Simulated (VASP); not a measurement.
# Hf (Im-3m) in VASP: notebook

One crystal, Hf, is run at these levels: PBE; tasks: single point.

Program: VASP 6.6.1. These are calculated values, not measurements. Logs are shortened: lines on timing, memory, paths and dates and some standing lists are left out, and cuts for length are marked.

**1. Starting point**

The structure is cubic, space group Im-3m (No. 229). Conventional cell: a = 3.547 Å, b = 3.547 Å, c = 3.547 Å, α = 90.00°, β = 90.00°, γ = 90.00°. Around Hf (site symmetry m-3m) lie 8 Hf at 3.07 Å.

This isn't the form of Hf at room conditions, which is hcp.

**2. Single point, PBE (volume scaled by 0.98)**

INCAR

```
  ALGO = Normal
  EDIFF = 1E-7
  ENCUT = 520
  GGA = PE
  ISIF = 2
  ISMEAR = -1
  LASPH = T
  LCHARG = F
  LREAL = F
  LWAVE = F
  NBANDS = 11
  NELM = 100
  PREC = Accurate
  SIGMA = 0.08
```

KPOINTS

```
k-points
0
Gamma
  16 16 16
```

POSCAR

```
Hf
1.0
   -1.7616951278      1.7616951278      1.7616951278
    1.7616951278     -1.7616951278      1.7616951278
    1.7616951278      1.7616951278     -1.7616951278
Hf
1
Direct
    0.0000000000      0.0000000000      0.0000000000
```

Potentials or basis: VASP PAW PBE potentials, release 64 (Hf_pv).

Started as:

```
$ cat potpaw_PBE.64/Hf_pv/POTCAR > POTCAR
$ mpirun -np 1 vasp_std > vasp.out
```

OUTCAR:

```text
EDIFF = 1E-7
   ENCUT = 520
   GGA = PE
   ISIF = 2
   ISMEAR = -1
   LASPH = T
   LREAL = F
   NELM = 100
   PREC = Accurate

 ion  position               nearest neighbor table
   1  0.000  0.000  0.000-

  LATTYP: Found a body centered cubic cell.
 ALAT       =     3.5233902556

  Lattice vectors:

 A1 = (  -1.7616951278,   1.7616951278,   1.7616951278)
 A2 = (   1.7616951278,  -1.7616951278,   1.7616951278)
 A3 = (   1.7616951278,   1.7616951278,  -1.7616951278)

Analysis of symmetry for initial positions (statically):
=====================================================================
 Subroutine PRICEL returns:
 Original cell was already a primitive cell.

 Routine SETGRP: Setting up the symmetry group for a
 body centered cubic supercell.

 Subroutine GETGRP returns: Found 48 space group operations
 (whereof 48 operations were pure point group operations)
 out of a pool of 48 trial point group operations.

The static configuration has the point symmetry O_h .

Analysis of symmetry for dynamics (positions and initial velocities):
=====================================================================
 Subroutine PRICEL returns:
 Original cell was already a primitive cell.

 Routine SETGRP: Setting up the symmetry group for a
 body centered cubic supercell.

 Subroutine GETGRP returns: Found 48 space group operations
 (whereof 48 operations were pure point group operations)
 out of a pool of 48 trial point group operations.

The dynamic configuration has the point symmetry O_h .

 Subroutine INISYM returns: Found 48 space group operations
 (whereof 48 operations are pure point group operations),
 and found     1 'primitive' translations

----------------------------------------------------------------------------------------

                                     Primitive cell

  volume of cell :      21.8702

  direct lattice vectors                    reciprocal lattice vectors
    -1.761695128  1.761695128  1.761695128     0.000000000  0.283817553  0.283817553
     1.761695128 -1.761695128  1.761695128     0.283817553  0.000000000  0.283817553
     1.761695128  1.761695128 -1.761695128     0.283817553  0.283817553  0.000000000

  length of vectors
     3.051345469  3.051345469  3.051345469     0.401378632  0.401378632  0.401378632

  position of ions in fractional coordinates (direct lattice)
     0.000000000  0.000000000  0.000000000

  ion indices of the primitive-cell ions
   primitive index   ion index
                 1           1

----------------------------------------------------------------------------------------

 KPOINTS: k-points

Automatic generation of k-mesh.
 Grid dimensions read from file:
 generate k-points for:   16   16   16

 Generating k-lattice:

  Cartesian coordinates                     Fractional coordinates (reciprocal lattice)
     0.000000000  0.017738597  0.017738597     0.062500000  0.000000000  0.000000000
     0.017738597  0.000000000  0.017738597     0.000000000  0.062500000  0.000000000
     0.017738597  0.017738597  0.000000000     0.000000000  0.000000000  0.062500000

  Length of vectors
     0.025086165  0.025086165  0.025086165

  Shift w.r.t. Gamma in fractional coordinates (k-lattice)
     0.000000000  0.000000000  0.000000000

 Subroutine IBZKPT returns following result:
 ===========================================

 Found    145 irreducible k-points:

 Following reciprocal coordinates:
            Coordinates               Weight
  0.000000  0.000000  0.000000      1.000000
  0.062500  0.000000  0.000000     12.000000
  0.125000  0.000000  0.000000     12.000000
  0.187500  0.000000  0.000000     12.000000
  0.250000  0.000000  0.000000     12.000000
  0.312500  0.000000  0.000000     12.000000
[... 16 lines left out ...]
  0.187500  0.187500  0.000000     24.000000
  0.250000  0.187500 -0.000000     48.000000
 [... further k-points ...]
   k-points           NKPTS =    145   k-points in BZ     NKDIM =    145   number of bands    NBANDS=     11
   number of dos      NEDOS =    301   number of ions     NIONS =      1
   total plane-waves  NPLWV =  13824
   dimension x,y,z NGX =    24 NGY =   24 NGZ =   24
   dimension x,y,z NGXF=    48 NGYF=   48 NGZF=   48
   ions per type =               1
   NGX,Y,Z   is equivalent  to a cutoff of  13.08, 13.08, 13.08 a.u.
   NGXF,Y,Z  is equivalent  to a cutoff of  26.15, 26.15, 26.15 a.u.
 SYSTEM =  unknown system
   PREC   = accura    normal or accurate (medium, high low for compatibility)
   ISTART =      0    job   : 0-new  1-cont  2-samecut
   ICHARG =      2    charge: 1-file 2-atom 10-const
   ISPIN  =      1    spin polarized calculation?
   LNONCOLLINEAR =      F non collinear calculations
   LSORBIT =      F    spin-orbit coupling
   LASPH  =      T    aspherical Exc in radial PAW
   ENCUT  =  520.0 eV  38.22 Ry    6.18 a.u.   5.67  5.67  5.67*2*pi/ulx,y,z
   NELM   =    100;   NELMIN=  2; NELMDL= -5     # of ELM steps
   EDIFF  = 0.1E-06   stopping-criterion for ELM
   LREAL  =      F    real-space projection
   EDIFFG = 0.1E-05   stopping-criterion for IOM
   NSW    =      0    number of steps for IOM
   IBRION =     -1    ionic relax: 0-MD 1-quasi-New 2-CG
   NFREE  =      0    steps in history (QN), initial steepest desc. (CG)
   ISIF   =      2    stress and relaxation
   ISYM   =      2    0-nonsym 1-usesym 2-fastsym
   POTIM  = 0.5000    time-step for ionic-motion
   TEBEG  =    0.0;   TEEND  =   0.0 temperature during run
   PSTRESS=    0.0 pullay stress
   NELECT =      10.0000    total number of electrons
   NUPDOWN=      -1.0000    fix difference up-down
   EMIN   =  10.00;   EMAX   =-10.00  energy-range for DOS
   EFERMI =   0.00;   METHOD = LEGACY
   ISMEAR =    -1;   SIGMA  =   0.08  broadening in eV -4-tet -1-fermi 0-gaus
   EFERMI_NEDOS =   21; number of points for ismear=-14 and -15
   IALGO  =     38    algorithm
   IMIX   =      4    mixing-type and parameters
     AMIX     =   0.40;   BMIX     =  1.00
     AMIX_MAG =   1.60;   BMIX_MAG =  1.00
  volume/ion in A,a.u.               =      21.87       147.59
  Fermi-wavevector in a.u.,A,eV,Ry     =   1.261220  2.383360 21.642449  1.590675
  Thomas-Fermi vector in A             =   2.394690
   LORBIT       =      0    0 simple, 1 ext, 2 COOP (PROOUT), +10 PAW based schemes
   GGA     = PE    functional components
   LHFCALC =     F    Hartree Fock is set to
   AEXX    =    0.0000 exact exchange contribution
   IVDW    =     0    specifies the selected vdW correction
   LEPSILON=     F    determine dielectric tensor
   LRPA    =     F    only Hartree local field effects (RPA)
 non-spin polarized calculation
  energy-cutoff  :      520.00
  volume of cell :       21.87
 maximum number of plane-waves:       604
   NGX = 11   NGY = 11   NGZ = 11

 number of electron      10.0000000 magnetization

 number of electron       9.9999999 magnetization

 Free energy of the ion-electron system (eV)
  ---------------------------------------------------
  ext. energy  EPLUGINS =         0.00000000
  ---------------------------------------------------
  free energy    TOTEN  =        -9.76155873 eV

  energy without entropy =       -9.72293542  energy(sigma->0) =       -9.74224707

 E-fermi :   4.7244     XC(G=0): -11.3863

 val. band max:        4.7161113301   @ k =   0.2500   0.2500   0.0000
 cond. band min:       4.7264753331   @ k =   0.3125   0.0000   0.0000
 fundamental gap:      0.0103640030
 Fermi energy:         4.7244191936

 k-point     1 :       0.0000    0.0000    0.0000
  band No.  band energies     occupation
      1     -25.0140      2.00000
      2     -25.0140      2.00000
      3     -25.0140      2.00000
      4      -2.3801      2.00000
      5       6.2779      0.00000
      6       6.2779      0.00000
      7       6.2779      0.00000
      8       9.1237      0.00000
      9       9.1237      0.00000
     10      18.1234      0.00000
     11      18.1234      0.00000

 k-point     2 :       0.0625    0.0000    0.0000
  band No.  band energies     occupation
      1     -25.0502      2.00000
      2     -25.0252      2.00000
      3     -25.0142      2.00000
      4      -2.2314      2.00000
      5       6.1716      0.00000
      6       6.2376      0.00000
      7       6.4244      0.00000
      8       8.9482      0.00000
      9       9.1212      0.00000
     10      18.0817      0.00000
     11      18.2686      0.00000

 k-point     3 :       0.1250    0.0000    0.0000
  band No.  band energies     occupation
      1     -25.1520      2.00000
      2     -25.0569      2.00000
      3     -25.0147      2.00000
      4      -1.8011      2.00000
      5       5.8866      0.00000
      6       6.0650      0.00000
      7       6.8589      0.00000
      8       8.6285      0.00000
      9       9.1264      0.00000
     10      18.0810      0.00000
     11      18.6126      0.00000

 k-point     4 :       0.1875    0.0000    0.0000
  band No.  band energies     occupation
      1     -25.3009      2.00000
      2     -25.1040      2.00000
      3     -25.0154      2.00000
      4      -1.1402      2.00000
      5       5.5005      0.00012
      6       5.7022      0.00001
      7       7.5661      0.00000
      8       8.4941      0.00000
      9       9.1687      0.00000
     10      18.0792      0.00000
     11      18.7932      0.00000
[... 239 lines left out ...]
 k-point    22 :       0.4375    0.1250    0.0000
  band No.  band energies     occupation
      1     -25.8528      2.00000
      2     -25.3431      2.00000
      3     -25.0656      2.00000
      4       1.7245      2.00000
      5       4.2291      1.99592
      6       5.4109      0.00038
      7       8.7768      0.00000
      8      10.1452      0.00000
      9      12.9847      0.00000
     10      14.4357      0.00000
     11      16.2390      0.00000

 k-point    23 :       0.1875    0.1875    0.0000
  band No.  band energies     occupation
      1     -25.6197      2.00000
      2     -25.2262      2.00000
      3     -25.0779      2.00000
      4       0.8113      2.00000
      5       4.5248      1.84767
      6       4.8869      0.23210
      7       8.3065      0.00000
      8       9.8294      0.00000
      9      10.1387      0.00000
     10      17.2039      0.00000
     11      18.0965      0.00000

 k-point    24 :       0.2500    0.1875   -0.0000
  band No.  band energies     occupation
      1     -25.7073      2.00000
      2     -25.3000      2.00000
      3     -25.0895      2.00000
      4       1.5505      2.00000
      5       4.2493      1.99474
      6       4.7674      0.73771
      7       8.5301      0.00000
      8       9.8814      0.00000
      9      11.3485      0.00000
     10      15.9950      0.00000
     11      18.0876      0.00000

 [... further k-points ...]
[... 5 lines left out ...]
  --------------------------------------------------------------------------------------
  -------------------------------------------------------------------------------------
  Total        0.2375479      0.2375479      0.2375479      0.0000000      0.0000000     -0.0000000
  in kB       17.4024165     17.4024165     17.4024165      0.0000000      0.0000000     -0.0000000
  external PRESSURE =      17.4024165 kB  Pullay stress =       0.0000000 kB

 VOLUME and BASIS-vectors are now :
 -----------------------------------------------------------------------------
  energy-cutoff  :      520.00
  volume of cell :       21.87
      direct lattice vectors                 reciprocal lattice vectors
    -1.761695128  1.761695128  1.761695128     0.000000000  0.283817553  0.283817553
     1.761695128 -1.761695128  1.761695128     0.283817553  0.000000000  0.283817553
     1.761695128  1.761695128 -1.761695128     0.283817553  0.283817553  0.000000000

 POSITION                                       TOTAL-FORCE (eV/Angst)
 -----------------------------------------------------------------------------------
      0.00000      0.00000      0.00000        -0.000000     -0.000000     -0.000000
 -----------------------------------------------------------------------------------
    total drift:                               -0.000000      0.000000      0.000000

  FREE ENERGIE OF THE ION-ELECTRON SYSTEM (eV)
  ---------------------------------------------------
  free  energy   TOTEN  =        -9.7615587306 eV

  energy  without entropy=       -9.7229354153  energy(sigma->0) =       -9.74224707
```

Wall time 10 s (1 thread of Intel Xeon 6975P-C (Granite Rapids), shared host); peak memory 0.16 GiB.

Results:

```yaml
Free_energy: -9.7616 eV
Pressure: 1.7 GPa
Band_gap_on_the_k_mesh: none (metal or under the smearing width)
```

Levels at points of the mesh, in eV from the Fermi level:
```csv
k point,band 1,band 2,band 3,band 4,band 5,band 6,band 7,band 8,band 9,band 10
"(0.00, 0.00, 0.00)",-29.74,-29.74,-29.74,-7.10,1.55,1.55,1.55,4.40,4.40,13.40
"(0.50, 0.00, 0.00)",-30.62,-30.02,-29.74,-3.44,-0.53,1.16,4.24,5.27,7.82,10.50
"(0.50, 0.50, 0.50)",-30.35,-30.35,-30.35,-2.66,-2.66,6.96,6.96,6.96,7.41,7.41
```

**3. Single point, PBE**

INCAR

```
SYSTEM = Hf
PREC     = Accurate       ! precision mode
ENCUT    = 520            ! plane-wave cutoff, eV
EDIFF    = 1E-6           ! SCF threshold, eV
ISMEAR   = 0              ! smearing method
SIGMA    = 0.05           ! smearing width, eV
LREAL    = .FALSE.        ! projectors in reciprocal space
LASPH    = .TRUE.         ! aspherical terms in the spheres
NELM     = 100            ! most SCF steps
ALGO     = Normal         ! electronic algorithm
ISIF     = 2              ! what is computed and relaxed
LWAVE    = .FALSE.        ! write WAVECAR
LCHARG   = .TRUE.         ! write CHGCAR
GGA      = PE             ! functional
LELF     = .TRUE.         ! ELF
LVHAR    = .TRUE.       
NBANDS   = 11             ! bands
```

KPOINTS

```
Automatic mesh
0
G
  16 16 16
  0 0 0
```

POSCAR

```
Hf
1.0
   -1.7735988343      1.7735988343      1.7735988343
    1.7735988343     -1.7735988343      1.7735988343
    1.7735988343      1.7735988343     -1.7735988343
Hf
1
Direct
    0.0000000000      0.0000000000      0.0000000000
```

Potentials or basis: VASP PAW PBE potentials, release 64 (Hf_pv).

Started as:

```
$ cat potpaw_PBE.64/Hf_pv/POTCAR > POTCAR
$ mpirun -np 1 vasp_std > vasp.out
```

OUTCAR:

```text
SYSTEM = Hf
   PREC = Accurate
   ENCUT = 520
   EDIFF = 1E-6
   ISMEAR = 0
   LREAL = .FALSE.
   LASPH = .TRUE.
   NELM = 100
   ISIF = 2
   GGA = PE

 ion  position               nearest neighbor table
   1  0.000  0.000  0.000-

  LATTYP: Found a body centered cubic cell.
 ALAT       =     3.5471976686

  Lattice vectors:

 A1 = (  -1.7735988343,   1.7735988343,   1.7735988343)
 A2 = (   1.7735988343,  -1.7735988343,   1.7735988343)
 A3 = (   1.7735988343,   1.7735988343,  -1.7735988343)

[... 506 lines left out ...]
      3     -25.2996      2.00000
      4       1.4268      2.00000
      5       4.1352      2.00000
      6       4.6356      0.19768
      7       8.3302      0.00000
      8       9.6374      0.00000
      9      11.0650      0.00000
     10      15.6173      0.00000
     11      17.8805      0.00000

 [... further k-points ...]
[... 5 lines left out ...]
  --------------------------------------------------------------------------------------
  -------------------------------------------------------------------------------------
  Total       -0.0854098     -0.0854098     -0.0854098     -0.0000000     -0.0000000      0.0000000
  in kB       -6.1318579     -6.1318579     -6.1318579     -0.0000000     -0.0000000      0.0000000
  external PRESSURE =      -6.1318579 kB  Pullay stress =       0.0000000 kB

 VOLUME and BASIS-vectors are now :
 -----------------------------------------------------------------------------
  energy-cutoff  :      520.00
  volume of cell :       22.32
      direct lattice vectors                 reciprocal lattice vectors
    -1.773598834  1.773598834  1.773598834     0.000000000  0.281912680  0.281912680
     1.773598834 -1.773598834  1.773598834     0.281912680  0.000000000  0.281912680
     1.773598834  1.773598834 -1.773598834     0.281912680  0.281912680  0.000000000

 POSITION                                       TOTAL-FORCE (eV/Angst)
 -----------------------------------------------------------------------------------
      0.00000      0.00000      0.00000         0.000000     -0.000000     -0.000000
 -----------------------------------------------------------------------------------
    total drift:                                0.000000      0.000000     -0.000000

  FREE ENERGIE OF THE ION-ELECTRON SYSTEM (eV)
  ---------------------------------------------------
  free  energy   TOTEN  =        -9.7464766520 eV

  energy  without entropy=       -9.7451021490  energy(sigma->0) =       -9.74578940
```

OSZICAR:

```text
N       E                     dE             d eps       ncg     rms          rms(c)
DAV:   1     0.125620279092E+02    0.12562E+02   -0.57100E+03  3214   0.841E+02
DAV:   2    -0.962691550726E+01   -0.22189E+02   -0.21508E+02  3986   0.154E+02
DAV:   3    -0.100838884145E+02   -0.45697E+00   -0.44847E+00  3958   0.149E+01
DAV:   4    -0.100857627072E+02   -0.18743E-02   -0.18740E-02  3618   0.120E+00
DAV:   5    -0.100857735362E+02   -0.10829E-04   -0.10829E-04  4136   0.758E-02    0.448E+01
DAV:   6    -0.983128478476E+01    0.25449E+00   -0.21941E-01  3517   0.346E+00    0.258E+01
DAV:   7    -0.974942523055E+01    0.81860E-01   -0.29255E-01  3601   0.386E+00    0.148E+00
DAV:   8    -0.974648593618E+01    0.29393E-02   -0.17033E-02  3631   0.927E-01    0.732E-01
DAV:   9    -0.974647212113E+01    0.13815E-04   -0.19803E-04  3955   0.120E-01    0.648E-02
DAV:  10    -0.974647630926E+01   -0.41881E-05   -0.10907E-05  3860   0.278E-02    0.498E-02
DAV:  11    -0.974647665202E+01   -0.34276E-06   -0.95363E-07  2568   0.790E-03
   1 F= -.97464767E+01 E0= -.97457894E+01  d E =-.137450E-02
```

Wall time 9.1 s (1 thread of Intel Xeon 6975P-C (Granite Rapids), shared host); peak memory 0.16 GiB.

What came out:

| Item | Value |
| --- | --- |
| Free energy | -9.7465 eV |
| Pressure | -0.6 GPa |
| Band gap on the k mesh | none (metal or under the smearing width) |

Levels at points of the mesh, in eV from the Fermi level:
```csv
k point,band 2,band 3,band 4,band 5,band 6,band 7,band 8,band 9
"(0.00, 0.00, 0.00)",-29.82,-29.82,-7.04,1.54,1.54,1.54,4.32,4.32
"(0.50, 0.00, 0.00)",-30.09,-29.82,-3.38,-0.49,1.08,4.15,5.16,7.63
"(0.50, 0.50, 0.50)",-30.40,-30.40,-2.58,-2.58,6.80,6.80,6.80,7.25
```

The run has no spin-orbit coupling, so splittings on Hf are missing.

**4. Single point, PBE (z stretched by -1.5 % at fixed volume)**

INCAR

```
PREC = Accurate
ENCUT = 520
EDIFF = 1E-6
ISMEAR = -1
SIGMA = 0.08
LREAL = False
LASPH = True
NELM = 100
ALGO = Fast
ISIF = 2
LWAVE = False
LCHARG = False
GGA = PE
NBANDS = 11
```

KPOINTS

```
Automatic mesh
0
Gamma
  16 16 16
```

POSCAR

```
Hf
1.0
   -1.7870523684      1.7870523684      1.7469948518
    1.7870523684     -1.7870523684      1.7469948518
    1.7870523684      1.7870523684     -1.7469948518
Hf
1
Direct
    0.0000000000      0.0000000000      0.0000000000
```

Started as:

```
$ cat potpaw_PBE.64/Hf_pv/POTCAR > POTCAR
$ mpirun -np 1 vasp_std > vasp.out
```

It took 24 s on 1 thread of Intel Xeon 6975P-C (Granite Rapids), shared host; peak memory 0.2 GiB.

Results (log left out):

```
Free energy            : -9.7645 eV
Pressure               : -0.2 GPa
Band gap on the k mesh : none (metal or under the smearing width)
```

Stress tensor (GPa, compression positive):
```
 0.13  0.00  0.00
 0.00  0.13  0.00
 0.00  0.00 -0.90
```

Levels at points of the mesh, in eV from the Fermi level:
```
           k point  band 2  band 3  band 4  band 5  band 6  band 7  band 8  band 9
(0.00, 0.00, 0.00)  -29.83  -29.82   -7.04    1.37    1.62    1.62    4.14    4.49
(0.50, 0.00, 0.00)  -30.10  -29.83   -3.37   -0.58    1.12    4.23    5.25    7.64
(0.50, 0.50, 0.00)  -30.08  -29.82   -3.40   -0.32    0.98    3.93    5.04    7.59
(0.50, 0.50, 0.50)  -30.42  -30.38   -2.61   -2.55    6.77    6.77    6.85    7.07
```

The run has no spin-orbit coupling, so splittings on Hf are missing.

**5. Overview**

| cell | smearing | gap on the mesh (eV) | pressure (GPa) |
| --- | --- | --- | --- |
| volume scaled by 0.98 | fermi-dirac 0.08 eV | none | 1.7 |
| as given | gaussian 0.05 eV | none | -0.6 |
| z stretched by -1.5 % at fixed volume | fermi-dirac 0.08 eV | none | -0.2 |

Alike in all rows: task single point; level PBE; potentials or basis VASP PAW PBE potentials, release 64 (Hf_pv); no spin polarisation; k mesh 16 × 16 × 16; cutoff (eV) 520.

Absolute energies hang on the potentials; compare differences alone.
